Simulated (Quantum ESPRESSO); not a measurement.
Ta2Rh:

```xyz
3
Lattice="4.0333 0.0000 0.0000 0.0000 4.0333 0.0000 0.0000 0.0000 2.6570" Properties=species:S:1:pos:R:3 pbc="T T T"
Ta    0.0000    2.0167    1.3285
Ta    2.0167    0.0000    1.3285
Rh    0.0000    0.0000    0.0000
```

The cell was built by a generator and needn't be a form met in nature.

| Quantity | Value |
| --- | --- |
| Program | Quantum ESPRESSO 7.5 |
| Task | phonons |
| Functional | rPW86PBE |
| Dispersion | rVV10 |
| Potentials or basis | JTH 2.0 PBE |
| Cutoff | 707 eV |
| Density cutoff | 4245 eV |
| k mesh | 5 × 5 × 7 |
| Occupations | cold, width 0.2 eV |
| Spin | no spin polarisation |
| rVV10 parameter b | 6.3 |
| Mixing beta | 0.5 |
| Most SCF iterations | 120 |
| SCF threshold | 6e-10 Ry |

The cell and the atoms were relaxed first, to 19.88 Å³/atom (a = 4.266 Å, b = 4.266 Å, c = 3.277 Å, α = 90.00°, β = 90.00°, γ = 90.00°), and the response was taken there.

```cif
data_structure
_symmetry_space_group_name_H-M 'P 1'
_symmetry_Int_Tables_number 1
_cell_length_a 4.2663
_cell_length_b 4.2663
_cell_length_c 3.2768
_cell_angle_alpha 90.000
_cell_angle_beta 90.000
_cell_angle_gamma 90.000
_cell_volume 59.64
loop_
_atom_site_label
_atom_site_type_symbol
_atom_site_fract_x
_atom_site_fract_y
_atom_site_fract_z
_atom_site_occupancy
Ta1 Ta 0.00000 0.50000 0.50000 1
Ta2 Ta 0.50000 0.00000 0.50000 1
Rh1 Rh 0.00000 0.00000 0.00000 1
```

**Question.** Where do the zone-centre optical modes lie?

**Answer.** B2u at 91 cm⁻¹ (silent); Eu at 113 cm⁻¹ (IR); Eu at 183 cm⁻¹ (IR); A2u at 189 cm⁻¹ (IR).

Optical modes at Γ, degenerate ones joined:
```csv
cm⁻¹,components,symmetry,active in
91,1,B2u,silent
113,2,Eu,IR
183,2,Eu,IR
189,1,A2u,IR
```

Caveat: the k mesh is coarse; the mesh is thin for the phonons of a metal; the potentials were made for another functional, which shifts forces and pressure; the volume moved by over 15 % at a fixed basis, so the end points are rough; pairwise dispersion overbinds metals, which lowers pressure and volume.

Run time: the Quantum ESPRESSO run behind this took 11 min (wall time) on 4 MPI ranks of Arm Neoverse V2. The host was shared, so the time is rough.
